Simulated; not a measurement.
An input:

```yaml
crystal:
  lattice:
    - [0.0, 2.243326347, 2.243326347]
    - [2.243326347, 0.0, 2.243326347]
    - [2.243326347, 2.243326347, 0.0]
  atoms:
    - { symbol: Hf, position: [0.0, 0.0, 0.0] }
hamiltonian:
  xc: pbe
  pseudopotentials:
    kind: paw_fr
    paw:
      Hf: "pseudopotentials/Hf.paw"
basis:
  ecutwfc: 420
  fft_grid_basis: typed
kpoints:
  mp_grid: { grid: [12, 12, 12], shift: [0, 0, 0] }
magnetization:
  noncollinear: true
  spin_orbit: true
scf:
  occupations: { method: fermi_dirac, width: 0.1 }
```

and its output:

```
Engine: dft, x86_64-unknown-linux-gnu
Pseudopotentials: kind: paw_fr
Pseudopotential: Hf, paw_fr, valence charge 26, recommended cutoff 420 eV (normal) 
Functional definition: PBE
  parameter kappa = 0.804
  parameter beta = 0.06672455060314922
  exchange = pbe_x(kappa = kappa, mu = beta*pi^2/3)
  correlation = pbe_c(beta = beta)
non-collinear run that drives no moment, with spin-orbit: no starting moment large enough to seed its density (crystal.atoms[].spin), no starting occupations that ask for one, no magnetisation constraint and no magnetic field, so the semilocal B_xc is pinned to zero
Crystal: 1 atoms, lattice volume = 22.579 Å³
Basis set: ecut = 420 eV, 459 PW (Γ)
Bands: 34, of which v1, the nominal top of the filled ones, is band 26 counted from 1 (25 counted from 0)
Symmetry: 48 space group operations + 48 with time reversal
Magnetic group: BNS 225.117 (UNI 1619), of the structure as read, at distance tolerance 2.8e-5 Å
k-points: 72 of 1728
Projection manifold: j_resolved (fully-relativistic pseudo-atomic orbitals)
Non-local potential: Hf, projectors of the file, l = 0: 3, l = 1: 4, l = 2: 4, l = 3: 6
PAW form: soft (Blöchl's): semilocal exchange-correlation on the pseudo side does not see the compensation charge
PAW one-centre angular grid: Hf, 590 points (default); XC on 64 Gauss nodes
Initial density: superposition of atomic densities (chi_scale 0.1, normalization cell)
Initial wavefunctions: pseudopotential atomic-orbital guess
Functional: x = pbe(κ = 0.804, μ = 0.2195149727645171), c = pbe(β = 0.06672455060314922)
SCF iter   1: F=—  HF=-15740.046142 eV  |F-HF|=—  |Δ(HF+E_count)|=         —  Δρ=3.33e-2  dr2=3.01e-1  dr2_m=0.00e0 (ungated)  ethr=3.10e-3  |M|=0.00e0 ∫|m|=0.00e0 μB  |m|>n=0.0e0 m-floor=0.0e0 τ_xc=0.0e0  β_m=0.30  ⟨swp⟩=6.0  Hψ=5225  notcnv=0  defer=4
SCF iter   2: F=—  HF=-15740.006867 eV  |F-HF|=—  |Δ(HF+E_count)|=   3.93e-2  Δρ=2.60e-2  dr2=1.84e-1  dr2_m=0.00e0 (ungated)  ethr=1.16e-3  |M|=0.00e0 ∫|m|=0.00e0 μB  |m|>n=0.0e0 m-floor=0.0e0 τ_xc=0.0e0  β_m=0.59  ⟨swp⟩=1.9  Hψ=1656  notcnv=0  defer=52
SCF iter   3: F=—  HF=-15739.955032 eV  |F-HF|=—  |Δ(HF+E_count)|=   5.18e-2  Δρ=6.45e-3  dr2=1.05e-2  dr2_m=0.00e0 (ungated)  ethr=7.07e-4  |M|=0.00e0 ∫|m|=0.00e0 μB  |m|>n=0.0e0 m-floor=0.0e0 τ_xc=0.0e0  β_m=0.55  ⟨swp⟩=3.0  Hψ=2298  notcnv=0  defer=66
SCF iter   4: F=—  HF=-15739.946332 eV  |F-HF|=—  |Δ(HF+E_count)|=   8.70e-3  Δρ=1.65e-3  dr2=3.06e-4  dr2_m=0.00e0 (ungated)  ethr=4.04e-5  |M|=0.00e0 ∫|m|=0.00e0 μB  |m|>n=0.0e0 m-floor=0.0e0 τ_xc=0.0e0  β_m=0.78  ⟨swp⟩=2.0  Hψ=2416  notcnv=0  defer=66
SCF iter   5: F=—  HF=-15739.947465 eV  |F-HF|=—  |Δ(HF+E_count)|=   1.13e-3  Δρ=6.15e-4  dr2=1.12e-4  dr2_m=0.00e0 (ungated)  ethr=1.18e-6  |M|=0.00e0 ∫|m|=0.00e0 μB  |m|>n=0.0e0 m-floor=0.0e0 τ_xc=0.0e0  β_m=0.73  ⟨swp⟩=2.0  Hψ=2127  notcnv=0  defer=66
SCF iter   6: F=—  HF=-15739.947433 eV  |F-HF|=—  |Δ(HF+E_count)|=   3.19e-5  Δρ=4.89e-5  dr2=5.24e-7  dr2_m=0.00e0 (ungated)  ethr=4.32e-7  |M|=0.00e0 ∫|m|=0.00e0 μB  |m|>n=0.0e0 m-floor=0.0e0 τ_xc=0.0e0  β_m=0.81  ⟨swp⟩=2.0  Hψ=1898  notcnv=0  defer=66
SCF iter   7: F=—  HF=-15739.947436 eV  |F-HF|=—  |Δ(HF+E_count)|=   2.89e-6  Δρ=4.80e-6  dr2=2.27e-9  dr2_m=0.00e0 (ungated)  ethr=3.85e-10  |M|=0.00e0 ∫|m|=0.00e0 μB  |m|>n=0.0e0 m-floor=0.0e0 τ_xc=0.0e0  β_m=0.77  ⟨swp⟩=3.4  Hψ=3502  notcnv=0
SCF iter   8: F=-15739.947436 eV  HF=-15739.947436 eV  |F-HF|=1.82e-12  |Δ(HF+E_count)|=  4.82e-10  Δρ=7.84e-7  dr2=6.67e-11  dr2_m=0.00e0 (ungated)  ethr=8.73e-12  |M|=0.00e0 ∫|m|=0.00e0 μB  |m|>n=0.0e0 m-floor=0.0e0 τ_xc=0.0e0  ⟨swp⟩=1.7  Hψ=3273  notcnv=0
SCF 1 converged in 8 iterations: F = -15739.947436 eV  dr2 = 6.67e-11
SCF converged after 8 iterations
Magnetization: |M| = 0.0000 μB,  M = (+0.0000, +0.0000, +0.0000) μB
Absolute magnetization: 0.0000 μB (∫|m|)
  site 0: m = (+0.0000, +0.0000, +0.0000) μB, |m| = 0.0000 μB  (R = 1.31 Å)
Free energy (F): -15739.947436 eV
Harris-Foulkes:  -15739.947436 eV  (|F-HF|=1.82e-12)
Internal energy: -15739.897315 eV  (E = F + TS)
E sigma→0 (E₀):  -15739.922375 eV
Entropy (-TS):   -0.050120 eV (-50.120 meV/atom)
Fermi energy:    19.518778 eV
--- Per-component energies (eV) ---
  E_band       = 30.620479
  E_kinetic    = 424.113594
  E_local      = -5093.301867  (includes V_loc(G=0)·N_el)
  E_nonlocal   = -1245.797961
  E_hartree    = 2394.437383
  E_xc         = -299.607807
  E_vxc        = -265.893717  (∫ρ·V_xc dr)
  E_paw        = -6946.123838  (= ΣΔE_a)
  E_vpaw       = 1422.625968  (= ΣTr[D̂ρ^β])
  E_aug_tail   = -0.000001  (compensation charges beyond the density's cutoff)
  E_ewald      = -4973.616817
  E_smearing   = -0.050120  (= −TS)
  E_closure    = -0.000000  (closes the sum)
  Σ components = -15739.947436   (vs F -15739.947436, Δ=0.00e0)
```

Launched by

```sh
dft run input.yaml --threads 1 --pin off --max-ram 3584MiB --backend cpu --events-out ev --progress --plain --runs-dir out
```

On 1 thread of Intel(R) Xeon(R) Platinum 8259CL CPU @ 2.50GHz (Skylake/Cascade Lake) (shared host) this took about 11 s of wall time and 11 s of CPU time.
